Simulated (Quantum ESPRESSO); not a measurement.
## BP (F-43m): modes at Γ and the response to a field

Aim: the zone-centre modes of BP (F-43m).

Method: DFT PBE, scalar-relativistic, plane waves, PseudoDojo norm-conserving pseudopotentials, in Quantum ESPRESSO 7.5.

## (1) The structure

Symmetry: F-43m, No. 216, cubic system. Conventional cell: a = 4.538 Å, b = 4.538 Å, c = 4.538 Å, α = 90.00°, β = 90.00°, γ = 90.00°. Nearest to B lie 4 P at 1.97 Å. Nearest to P lie 4 B at 1.97 Å. Farther neighbours are not listed.

Structure file:

```
CELL_PARAMETERS angstrom
-2.26900 0.00000 2.26900
0.00000 2.26900 2.26900
-2.26900 2.26900 0.00000
ATOMIC_POSITIONS crystal
B 0.00000 0.00000 0.00000
P 0.25000 0.25000 0.25000
```

## (2) A first look

Before anything dear is run, a loose run with smearing shows whether this is a metal and how far the cell is from rest.

Input file probe.in:

```
 &control
    calculation='scf',
    prefix='x',
    outdir='./tmp',
    pseudo_dir='./pseudo',
    tprnfor=.true.,
    tstress=.true.,
    verbosity='high',
 /
 &system
    ibrav=2,
    celldm(1)=8.57557715,
    nat=2,
    ntyp=2,
    ecutwfc=84.0,
    occupations='smearing',
    smearing='gaussian',
    degauss=0.01,
 /
 &electrons
    conv_thr=1.0d-07,
    mixing_beta=0.7,
    electron_maxstep=100,
 /
ATOMIC_SPECIES
 B      10.8100  B.upf
 P      30.9738  P.upf
ATOMIC_POSITIONS crystal
 B      0.000000000   0.000000000   0.000000000
 P      0.250000000   0.250000000   0.250000000
K_POINTS automatic
 6 6 6 0 0 0
```

Started as:

```console
> OMP_NUM_THREADS=1 mpirun -n 4 pw.x -nk 4 -in probe.in > probe.out
```

The log of the run:

```text
[banners, grids, parts of the stress and lines that vanish by symmetry left out]
Program PWSCF v.7.5
     bravais-lattice index     =            2
     lattice parameter (alat)  =       8.5756  a.u.
[...]
kinetic-energy cutoff     =      84.0000  Ry
     charge density cutoff     =     336.0000  Ry
     scf convergence threshold =      1.0E-07
[...]
Exchange-correlation= PBE
                           (   1   4   3   4   0   0   0)
[...]
24 Sym. Ops. (no inversion) found
[...]
(     0          1          0      )
                  (     0          0          1      )
[...]
(  0.0000000  1.0000000  0.0000000 )
                  (  0.0000000  0.0000000  1.0000000 )
[...]
(     1          0         -1      )
                  (     0          0         -1      )
[...]
(  0.0000000  1.0000000  0.0000000 )
[...]
(    -1          0          1      )
                  (    -1          0          0      )
[...]
(  0.0000000  0.0000000  1.0000000 )
                  (  0.0000000 -1.0000000  0.0000000 )
[...]
number of k points=    16  Gaussian smearing, width (Ry)=  0.0100
[...]
End of self-consistent calculation
[...]
the Fermi energy is     9.9114 ev
!    total energy              =     -19.79250678 Ry
[...]
convergence has been achieved in   6 iterations
[...]
atom    1 type  1   force =     0.00000000   -0.00000000    0.00000000
     atom    2 type  2   force =     0.00000000    0.00000000    0.00000000
[...]
Total force =     0.000000     Total SCF correction =     0.000000
[...]
total   stress  (Ry/bohr**3)                   (kbar)     P=       11.37
[...]
XML data file, charge density, pseudopotentials, collected wavefunctions

   JOB DONE.
```

The job ended after 2.3 s (4 MPI ranks of AMD EPYC 9R14 (Zen 4), shared host).

Numbers from this step:

```
volume per atom   : 11.68 Å³
pressure          : 1.137 GPa
gap on the k-mesh : 1.345 eV
```

A gap of 1.3 eV opens on this mesh, so the crystal is taken as an insulator; the start stands at 1.1 GPa.

## (3) Relaxation

The relaxation runs at a cutoff a fifth above that of the response, since stress converges more slowly with the basis than frequencies do. Forces and stress are brought to rest with tight thresholds.

Input file relax.in:

```
 &control
    calculation='vc-relax',
    prefix='x',
    outdir='./tmp',
    pseudo_dir='./pseudo',
    tprnfor=.true.,
    tstress=.true.,
    forc_conv_thr=2.0d-05,
    etot_conv_thr=1.0d-07,
    nstep=40,
 /
 &system
    ibrav=2,
    celldm(1)=8.57557715,
    nat=2,
    ntyp=2,
    ecutwfc=101,
    occupations='fixed',
    nbnd=6,
 /
 &electrons
    conv_thr=1.0d-11,
    mixing_beta=0.7,
    electron_maxstep=100,
 /
 &ions
 /
 &cell
    press_conv_thr=0.2,
 /
ATOMIC_SPECIES
 B      10.8100  B.upf
 P      30.9738  P.upf
ATOMIC_POSITIONS crystal
 B      0.000000000   0.000000000   0.000000000
 P      0.250000000   0.250000000   0.250000000
K_POINTS automatic
 10 10 10 0 0 0
```

Started as:

```console
> OMP_NUM_THREADS=1 mpirun -n 4 pw.x -nk 4 -in relax.in > relax.out
```

The log of the run:

```text
[banners, grids, parts of the stress and lines that vanish by symmetry left out]
[banner, memory and clock lines left out]
Program PWSCF v.7.5

[...]
kinetic-energy cutoff     =     101.0000  Ry
     charge density cutoff     =     404.0000  Ry
     scf convergence threshold =      1.0E-11
[...]
energy convergence thresh.=      1.0E-07
     force convergence thresh. =      2.0E-05
     press convergence thresh. =      2.0E-01
     Exchange-correlation= PBE
                           (   1   4   3   4   0   0   0)
[...]
24 Sym. Ops. (no inversion) found
[...]
number of k points=    47
[...]
End of self-consistent calculation
[...]
highest occupied, lowest unoccupied level (ev):     9.2399   10.4916
!    total energy              =     -19.79377445 Ry
[...]
convergence has been achieved in  10 iterations
[...]
atom    1 type  1   force =     0.00000000   -0.00000000   -0.00000000
     atom    2 type  2   force =     0.00000000   -0.00000000    0.00000000
     Total force =     0.000000     Total SCF correction =     0.000000
[...]
total   stress  (Ry/bohr**3)                   (kbar)     P=        9.99
[...]
number of bfgs steps    =   0
[...]
CELL_PARAMETERS (alat=  8.57557715)
[...]
ATOMIC_POSITIONS (crystal)
B               -0.0000000000       -0.0000000000        0.0000000000
P                0.2500000000        0.2500000000        0.2500000000
[...]
New effective cutoffs (rho, wfc):  400.18  100.64
[...]
End of self-consistent calculation
[...]
highest occupied, lowest unoccupied level (ev):     9.1709   10.4293
!    total energy              =     -19.79380626 Ry
[...]
convergence has been achieved in   7 iterations
[...]
atom    1 type  1   force =     0.00000000   -0.00000000    0.00000000
     atom    2 type  2   force =     0.00000000    0.00000000   -0.00000000
     Total force =     0.000000     Total SCF correction =     0.000000
[...]
total   stress  (Ry/bohr**3)                   (kbar)     P=        1.67
[...]
number of bfgs steps    =   1
[...]
CELL_PARAMETERS (alat=  8.57557715)
[...]
ATOMIC_POSITIONS (crystal)
B               -0.0000000000       -0.0000000000       -0.0000000000
P                0.2500000000        0.2500000000        0.2500000000
[...]
New effective cutoffs (rho, wfc):  399.91  100.57
[...]
End of self-consistent calculation
[...]
highest occupied, lowest unoccupied level (ev):     9.1570   10.4168
!    total energy              =     -19.79380719 Ry
[...]
convergence has been achieved in   7 iterations
[...]
atom    1 type  1   force =    -0.00000000   -0.00000000   -0.00000000
     atom    2 type  2   force =    -0.00000000    0.00000000   -0.00000000
     Total force =     0.000000     Total SCF correction =     0.000000
[...]
total   stress  (Ry/bohr**3)                   (kbar)     P=        0.01
[...]
number of bfgs steps    =   2
[...]
small trust_radius: resetting bfgs history
[...]
CELL_PARAMETERS (alat=  8.57557715)
[...]
ATOMIC_POSITIONS (crystal)
B                0.0000000000       -0.0000000000       -0.0000000000
P                0.2500000000        0.2500000000        0.2500000000
[...]
New effective cutoffs (rho, wfc):  399.91  100.57
[...]
End of self-consistent calculation
[...]
highest occupied, lowest unoccupied level (ev):     9.1569   10.4167
!    total energy              =     -19.79380719 Ry
[...]
convergence has been achieved in   3 iterations
[...]
atom    1 type  1   force =    -0.00000000    0.00000000   -0.00000000
     atom    2 type  2   force =     0.00000000   -0.00000000    0.00000000
     Total force =     0.000000     Total SCF correction =     0.000000
[...]
total   stress  (Ry/bohr**3)                   (kbar)     P=        0.00
[...]
bfgs converged in   4 scf cycles and   3 bfgs steps
[...]
End of BFGS Geometry Optimization
     Final enthalpy           =     -19.7938071938 Ry
     File ./tmp/x.bfgs deleted, as requested
[...]
CELL_PARAMETERS (alat=  8.57557715)
[...]
ATOMIC_POSITIONS (crystal)
B                0.0000000000       -0.0000000000       -0.0000000000
P                0.2500000000        0.2500000000        0.2500000000
[...]
Final scf calculation at the relaxed structure.
[...]
kinetic-energy cutoff     =     101.0000  Ry
     charge density cutoff     =     404.0000  Ry
     scf convergence threshold =      1.0E-13
[...]
press convergence thresh. =      2.0E-01
     Exchange-correlation= PBE
                           (   1   4   3   4   0   0   0)
[...]
24 Sym. Ops. (no inversion) found
[...]
number of k points=    47
[...]
c_bands:  1 eigenvalues not converged
     c_bands:  1 eigenvalues not converged
     c_bands:  1 eigenvalues not converged
     c_bands:  1 eigenvalues not converged
     c_bands:  1 eigenvalues not converged
     c_bands:  2 eigenvalues not converged
[...]
End of self-consistent calculation
[...]
highest occupied, lowest unoccupied level (ev):     9.1569   10.4167
!    total energy              =     -19.79380773 Ry
[...]
convergence has been achieved in  12 iterations
[...]
atom    1 type  1   force =    -0.00000000   -0.00000000    0.00000000
     atom    2 type  2   force =     0.00000000   -0.00000000    0.00000000
     Total force =     0.000000     Total SCF correction =     0.000000
[...]
total   stress  (Ry/bohr**3)                   (kbar)     P=        0.00
[...]
XML data file, charge density, pseudopotentials, collected wavefunctions
```

Run time: 15 s. Hardware: 4 MPI ranks; 57 s of CPU time.

Relaxation path:

```csv
step,energy less that of the first step (eV),largest force (eV/Å),pressure (GPa),volume (Å³)
1,0.0000,0.0000,1.00,23.36
2,-0.0004,0.0000,0.17,23.48
3,-0.0004,0.0000,0.00,23.51
4,-0.0004,0.0000,0.00,23.51
5,-0.0005,0.0000,0.00,23.51
```

```
conventional cell, symmetrised  before  after  change
                         a (Å)   4.538  4.547  +0.2 %
                         b (Å)   4.538  4.547  +0.2 %
                         c (Å)   4.538  4.547  +0.2 %
              volume (Å³/atom)   11.68  11.75  +0.6 %
```

The relaxed structure:

```
CELL_PARAMETERS angstrom
-2.27364 0.00000 2.27364
0.00000 2.27364 2.27364
-2.27364 2.27364 0.00000
ATOMIC_POSITIONS crystal
B 0.00000 0.00000 0.00000
P 0.25000 0.25000 0.25000
```

The last row of the table of steps is pw.x's closing run on a basis chosen anew for the final cell, so its energy can jump.

This step gave:

| Item | Value |
| --- | --- |
| volume per atom | 11.75 Å³ |
| pressure | 0 GPa |
| gap on the k-mesh | 1.260 eV |

The volume changes by +0.6 % from the cell with which this run began.

## (4) Self-consistent run for the response

Perturbation theory inherits every error of the wavefunctions, so the threshold is set near the limit of the arithmetic. With a gap, occupations are fixed, which also allows the response to an electric field.

Input file scf.in:

```
 &control
    calculation='scf',
    prefix='x',
    outdir='./tmp',
    pseudo_dir='./pseudo',
    tprnfor=.true.,
    tstress=.true.,
 /
 &system
    ibrav=2,
    celldm(1)=8.59309855,
    nat=2,
    ntyp=2,
    ecutwfc=84.0,
    occupations='fixed',
    nbnd=6,
 /
 &electrons
    conv_thr=1.0d-12,
    mixing_beta=0.7,
    electron_maxstep=100,
 /
ATOMIC_SPECIES
 B      10.8100  B.upf
 P      30.9738  P.upf
ATOMIC_POSITIONS crystal
 B      0.000000000   0.000000000   0.000000000
 P      0.250000000   0.250000000   0.250000000
K_POINTS automatic
 12 12 12 0 0 0
```

Started as:

```console
> OMP_NUM_THREADS=1 mpirun -n 4 pw.x -nk 4 -in scf.in > scf.out
```

The log of the run:

```text
[banners, grids, parts of the stress and lines that vanish by symmetry left out]
[banner, memory and clock lines left out]
Program PWSCF v.7.5

[...]
kinetic-energy cutoff     =      84.0000  Ry
     charge density cutoff     =     336.0000  Ry
     scf convergence threshold =      1.0E-12
[...]
Exchange-correlation= PBE
                           (   1   4   3   4   0   0   0)
[...]
24 Sym. Ops. (no inversion) found
[...]
number of k points=    72
[...]
c_bands:  1 eigenvalues not converged
[...]
End of self-consistent calculation
[...]
highest occupied, lowest unoccupied level (ev):     9.1568   10.4134
!    total energy              =     -19.79380742 Ry
[...]
convergence has been achieved in  12 iterations
[...]
atom    1 type  1   force =     0.00000000    0.00000000   -0.00000000
     atom    2 type  2   force =     0.00000000   -0.00000000   -0.00000000
     Total force =     0.000000     Total SCF correction =     0.000000
[...]
total   stress  (Ry/bohr**3)                   (kbar)     P=        0.02
[...]
XML data file, charge density, pseudopotentials, collected wavefunctions
```

Elapsed: 5.3 s, on 4 MPI ranks.

Read from the output:

| Quantity | Value |
| --- | --- |
| pressure | 0.002 GPa |
| gap on the k-mesh | 1.257 eV |

The cell stands at 0.002 GPa, close enough for phonons.

(Part 1 of 5 ends here.)

[Host names and launcher messages were left out of these logs when they were recorded.]

[Logs are printed without paths, hosts, clocks, repeated set-up lines and the standing remarks that a program may print on its own settings, such as how far it seeks lower states.]

[Hosts, paths, dates, database ids (printed as entryN), source tags and the programs' standing remarks are cut or masked in the printed files.]
